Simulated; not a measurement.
Structures of Ga$_{3}$O: which is lowest?

Plane-wave DFT with scalar-relativistic PAW potentials, cutoff 420 eV, Γ-centred meshes chosen by cell and gap, Gaussian smearing with energies taken to zero width. Every cell was relaxed (cell and atoms) in a run of its own, within the symmetry of its start. Functional: PBE.

Relaxed structures (starts from databases or built by putting these elements on another compound's sites):
A. R-3c, 8 atoms in the computed cell, a = 5.702 Å, c = 13.333 Å; sites (symmetry × multiplicity) Ga .2 × 18, O -3. × 6; start: built
B. Pm-3m, 4 atoms in the computed cell, a = 4.005 Å; sites (symmetry × multiplicity) Ga 4/mm.m × 3, O m-3m × 1; start: built

Rank them by energy. Could pressure change the order?

| structure | group | E − E(lowest) (meV/atom) | V (Å³/atom) | gap on mesh (eV) |
| --- | --- | --- | --- | --- |
| A | R-3c | 0.0 | 15.64 | 0.00 |
| B | Pm-3m | 349 | 16.06 | 0.00 |

A is lowest, 349 meV/atom under B. The lowest is also the densest of these, so pressure wouldn't bring one of the others in at first order. Other structures may lie lower than all of these, and vibrations aren't counted.

Spin polarisation was left out, and a magnetic state may lie lower.

Of two timed runs behind this (PBE cell relaxation; inputs of 4 to 8 atoms), the shorter took 38 s of wall time and the longer 3.8 min, on one thread of Arm Neoverse V1. Launch command: `dft run input.yaml --threads 1 --pin off --max-ram 2560MiB --backend cpu --events-out ev --progress --plain --runs-dir out`. The hosts were shared with other jobs. The program was a development build.
